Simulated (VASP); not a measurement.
# SnGe in VASP: density of states with PBE

Aim: the density of states of SnGe with PBE.

Everything below comes from runs of VASP 6.6.1. Logs are shortened: lines on timing, memory, paths and dates and some standing lists are left out, and cuts for length are marked.

## 1. The sheet as given

The cell holds a sheet with vacuum, 2 atoms: a = 4.470 Å, b = 4.470 Å, c = 23.800 Å, α = 90.00°, β = 90.00°, γ = 120.00°.

The cell was built by a generator and needn't be a form met in nature.

## 2. Density of states, PBE

Input file POSCAR:

```
SnGe
1.0
    4.4698314610      0.0000000000      0.0000000000
   -2.2349157305      3.8709875959      0.0000000000
    0.0000000000      0.0000000000     23.8000000000
Sn Ge
1 1
Direct
    0.3333333333      0.6666666667      0.2941176471
    0.0000000000      0.0000000000      0.2941176471
```

Input file INCAR.step1:

```
SYSTEM = SnGe
ALGO = Fast
DIPOL = 0.5 0.5 0.294
EDIFF = 1E-6
ENCUT = 520
GGA = PE
IDIPOL = 3
ISIF = 2
ISMEAR = 0
LASPH = .True.
LCHARG = .True.
LDIPOL = .True.
LREAL = .False.
LWAVE = .False.
NBANDS = 21
NELM = 100
PREC = Accurate
SIGMA = 0.1
```

Input file KPOINTS.step1:

```
k-points
0
Gamma
  12 12 1
  0 0 0
```

Input file INCAR.step2:

```
SYSTEM = SnGe
ALGO = Fast
DIPOL = 0.5 0.5 0.294
EDIFF = 1E-6
ENCUT = 520
GGA = PE
ICHARG = 11
IDIPOL = 3
ISIF = 2
ISMEAR = -5
LASPH = .True.
LCHARG = .False.
LDIPOL = .True.
LORBIT = 11
LREAL = .False.
LWAVE = .False.
NBANDS = 21
NEDOS = 2001
NELM = 100
PREC = Accurate
SIGMA = 0.1
```

Input file KPOINTS.step2:

```
k-points
0
Gamma
  18 18 1
  0 0 0
```

Potentials or basis: VASP PAW PBE potentials, release 64 (Sn_d, Ge_d).

Command:

```sh
$ cat potpaw_PBE.64/Sn_d/POTCAR potpaw_PBE.64/Ge_d/POTCAR > POTCAR
$ cp INCAR.step1 INCAR
$ cp KPOINTS.step1 KPOINTS
$ mpirun -np 1 vasp_std > vasp.out
$ cp INCAR.step2 INCAR
$ cp KPOINTS.step2 KPOINTS
$ mpirun -np 1 vasp_std > vasp.out
```

OUTCAR:

```text
SYSTEM = SnGe
   EDIFF = 1E-6
   ENCUT = 520
   GGA = PE
   ICHARG = 11
   ISIF = 2
   ISMEAR = -5
   LASPH = .True.
   LORBIT = 11
   LREAL = .False.
   NELM = 100
   PREC = Accurate

 ion  position               nearest neighbor table
   1  0.333  0.667  0.294-   2 2.58   2 2.58   2 2.58
   2  0.000  0.000  0.294-   1 2.58   1 2.58   1 2.58

  LATTYP: Found a hexagonal cell.
 ALAT       =     4.4698314610
 C/A-ratio  =     5.3245855482

  Lattice vectors:

 A1 = (   4.4698314610,   0.0000000000,   0.0000000000)
 A2 = (  -2.2349157305,   3.8709875959,   0.0000000000)
 A3 = (   0.0000000000,   0.0000000000,  23.8000000000)

Analysis of symmetry for initial positions (statically):
=====================================================================
 Subroutine PRICEL returns:
 Original cell was already a primitive cell.

 Routine SETGRP: Setting up the symmetry group for a
 hexagonal supercell.

 Subroutine GETGRP returns: Found 12 space group operations
 (whereof  6 operations were pure point group operations)
 out of a pool of 24 trial point group operations.

The static configuration has the point symmetry C_3v.
 The point group associated with its full space group is D_3h.

Analysis of symmetry for dynamics (positions and initial velocities):
=====================================================================
 Subroutine PRICEL returns:
 Original cell was already a primitive cell.

 Routine SETGRP: Setting up the symmetry group for a
 hexagonal supercell.

 Subroutine GETGRP returns: Found 12 space group operations
 (whereof  6 operations were pure point group operations)
 out of a pool of 24 trial point group operations.

The dynamic configuration has the point symmetry C_3v.
 The point group associated with its full space group is D_3h.

 Subroutine INISYM returns: Found 12 space group operations
 (whereof  6 operations are pure point group operations),
 and found     1 'primitive' translations

----------------------------------------------------------------------------------------

                                     Primitive cell

  volume of cell :     411.8034

  direct lattice vectors                    reciprocal lattice vectors
     4.469831461  0.000000000  0.000000000     0.223722082  0.129166004  0.000000000
    -2.234915731  3.870987596  0.000000000     0.000000000  0.258332008  0.000000000
[... 96 lines left out ...]
   TEBEG  =    0.0;   TEEND  =   0.0 temperature during run
   PSTRESS=    0.0 pullay stress
   NELECT =      28.0000    total number of electrons
   NUPDOWN=      -1.0000    fix difference up-down
   EMIN   =  10.00;   EMAX   =-10.00  energy-range for DOS
   EFERMI =   0.00;   METHOD = LEGACY
   ISMEAR =    -5;   SIGMA  =   0.10  broadening in eV -4-tet -1-fermi 0-gaus
   EFERMI_NEDOS =   21; number of points for ismear=-14 and -15
   IALGO  =     68    algorithm
   IMIX   =      4    mixing-type and parameters
     AMIX     =   0.40;   BMIX     =  1.00
     AMIX_MAG =   1.60;   BMIX_MAG =  1.00
  volume/ion in A,a.u.               =     205.90      1389.49
  Fermi-wavevector in a.u.,A,eV,Ry     =   0.668186  1.262689  6.074632  0.446473
  Thomas-Fermi vector in A             =   1.743021
   LORBIT       =     11    0 simple, 1 ext, 2 COOP (PROOUT), +10 PAW based schemes
   GGA     = PE    functional components
   LHFCALC =     F    Hartree Fock is set to
   AEXX    =    0.0000 exact exchange contribution
   IVDW    =     0    specifies the selected vdW correction
   LEPSILON=     F    determine dielectric tensor
   LRPA    =     F    only Hartree local field effects (RPA)
 non-spin polarized calculation
 RMM-DIIS sequential band-by-band and
 Fermi weights with tetrahedron method with Bloechl corrections
  energy-cutoff  :      520.00
  volume of cell :      411.80
 maximum number of plane-waves:     11129
 NGX is ok and might be reduce to    36

 number of electron      28.0000007 magnetization

 dipolmoment           0.000000      0.000000     -0.000234 electrons x Angstroem

 Free energy of the ion-electron system (eV)
  ---------------------------------------------------
  ext. energy  EPLUGINS =         0.00000000
  ---------------------------------------------------
  free energy    TOTEN  =        -7.10328921 eV

  energy without entropy =       -7.10328921  energy(sigma->0) =       -7.10328921

 E-fermi :  -3.2467     XC(G=0):  -1.8532

 val. band max:       -3.2943490360   @ k =   0.3889   0.2222   0.0000
 cond. band min:      -3.1730598873   @ k =   0.1111   0.0000   0.0000
 fundamental gap:      0.1212891486
 Fermi energy:        -3.2466667688

 k-point     1 :       0.0000    0.0000    0.0000
  band No.  band energies     occupation
      1     -27.8937      2.00000
      2     -27.8937      2.00000
      3     -27.8584      2.00000
      4     -27.8462      2.00000
      5     -27.8462      2.00000
      6     -24.8791      2.00000
[... 565 lines left out ...]
     20       3.3547      0.00000
     21       3.4999      0.00000

 [... further k-points ...]

------------------------ aborting loop because EDIFF is reached ----------------------------------------

 vacuum level on the upper side and lower side of the slab       (xc-potential included)        -0.007        -0.004

  FORCE on cell =-STRESS in cart. coord.  units (eV):
  Direction    XX          YY          ZZ          XY          YZ          ZX
  --------------------------------------------------------------------------------------
  -------------------------------------------------------------------------------------
  Total       -0.4785379     -0.4785379     -0.6725778      0.0000000      0.0000000      0.0000000
  in kB       -1.8618171     -1.8618171     -2.6167561      0.0000000      0.0000000      0.0000000
  external PRESSURE =      -2.1134634 kB  Pullay stress =       0.0000000 kB

 VOLUME and BASIS-vectors are now :
 -----------------------------------------------------------------------------
  energy-cutoff  :      520.00
  volume of cell :      411.80
      direct lattice vectors                 reciprocal lattice vectors
     4.469831461  0.000000000  0.000000000     0.223722082  0.129166004  0.000000000
    -2.234915731  3.870987596  0.000000000     0.000000000  0.258332008  0.000000000
     0.000000000  0.000000000 23.800000000     0.000000000  0.000000000  0.042016807

 POSITION                                       TOTAL-FORCE (eV/Angst)
 -----------------------------------------------------------------------------------
     -0.00000      2.58066      7.00000        -0.000000      0.000000     -0.000000
      0.00000      0.00000      7.00000         0.000000     -0.000000      0.000000
 -----------------------------------------------------------------------------------
    total drift:                                0.004773     -0.002756     -0.075060

  FREE ENERGIE OF THE ION-ELECTRON SYSTEM (eV)
  ---------------------------------------------------
  free  energy   TOTEN  =        -7.1032892051 eV

  energy  without entropy=       -7.1032892051  energy(sigma->0) =       -7.10328921

 vacuum level on the upper side and lower side of the slab         1.369         1.371

 total charge

# of ion       s       p       d       tot
------------------------------------------
    1        1.174   1.142   9.972  12.288
    2        1.163   1.148   9.988  12.299
--------------------------------------------------
tot          2.338   2.290  19.960  24.588
```

OUTCAR.step1:

```text
SYSTEM = SnGe
   EDIFF = 1E-6
   ENCUT = 520
   GGA = PE
   ISIF = 2
   ISMEAR = 0
   LASPH = .True.
[... 681 lines left out ...]
     -0.00000      2.58066      7.00000         0.000000     -0.000000      0.000000
      0.00000      0.00000      7.00000        -0.000000      0.000000     -0.000000
 -----------------------------------------------------------------------------------
    total drift:                               -0.000001      0.000000     -0.000150

  FREE ENERGIE OF THE ION-ELECTRON SYSTEM (eV)
  ---------------------------------------------------
  free  energy   TOTEN  =        -7.1034884922 eV

  energy  without entropy=       -7.0987205182  energy(sigma->0) =       -7.10110451

 vacuum level on the upper side and lower side of the slab         1.370         1.370
```

Run time: 6 min. Hardware: 1 thread of Intel Xeon 6975P-C (Granite Rapids), shared host; peak memory 0.68 GiB.

Results:

```
Valence electrons inside the program's atomic spheres : Sn 12.29; Ge 12.30
```

Levels at points of the mesh, in eV from the Fermi level:
```csv
k point,band 10,band 11,band 12,band 13,band 14,band 15,band 16,band 17,band 18,band 19
"(0.00, 0.00, 0.00)",-21.58,-10.52,-2.09,-1.66,-1.13,-1.13,3.18,3.18,3.43,4.31
"(0.50, 0.00, 0.00)",-21.58,-8.93,-7.06,-2.42,-0.41,0.53,1.18,5.68,5.95,6.22
```

States per cell in windows of 1 eV (zero at the Fermi level; states under -8 eV left out):
| from (eV) | total | Sn1_p | Ge2_p | Sn1_s | Ge2_s | Sn1_d | Ge2_d |
| --- | --- | --- | --- | --- | --- | --- | --- |
| -8.0 | 0.36 | 0.01 | 0.03 | 0.17 | 0.04 | 0.00 | 0.00 |
| -7.0 | 0.74 | 0.05 | 0.07 | 0.28 | 0.12 | 0.00 | 0.00 |
| -6.0 | 0.40 | 0.03 | 0.04 | 0.13 | 0.08 | 0.00 | 0.00 |
| -5.0 | 0.24 | 0.02 | 0.03 | 0.07 | 0.05 | 0.00 | 0.00 |
| -4.0 | 0.66 | 0.15 | 0.14 | 0.04 | 0.03 | 0.00 | 0.00 |
| -3.0 | 1.24 | 0.33 | 0.32 | 0.03 | 0.02 | 0.01 | 0.01 |
| -2.0 | 1.28 | 0.28 | 0.28 | 0.00 | 0.00 | 0.01 | 0.01 |
| -1.0 | 1.08 | 0.19 | 0.22 | 0.01 | 0.01 | 0.01 | 0.01 |
| 0.0 | 0.99 | 0.17 | 0.14 | 0.09 | 0.09 | 0.03 | 0.02 |
| 1.0 | 1.58 | 0.31 | 0.25 | 0.07 | 0.07 | 0.04 | 0.03 |
| 2.0 | 0.80 | 0.15 | 0.16 | 0.03 | 0.03 | 0.02 | 0.01 |
| 3.0 | 1.89 | 0.24 | 0.25 | 0.05 | 0.03 | 0.09 | 0.07 |
| 4.0 | 2.64 | 0.23 | 0.20 | 0.03 | 0.03 | 0.07 | 0.06 |
| 5.0 | 3.59 | 0.16 | 0.16 | 0.02 | 0.02 | 0.08 | 0.06 |
| 6.0 | 2.72 | 0.06 | 0.07 | 0.01 | 0.01 | 0.04 | 0.03 |
| 7.0 | 0.06 | 0.00 | 0.00 | 0.00 | 0.00 | 0.00 | 0.00 |

Caveat: tetrahedron occupations give inexact forces and stress in metals.
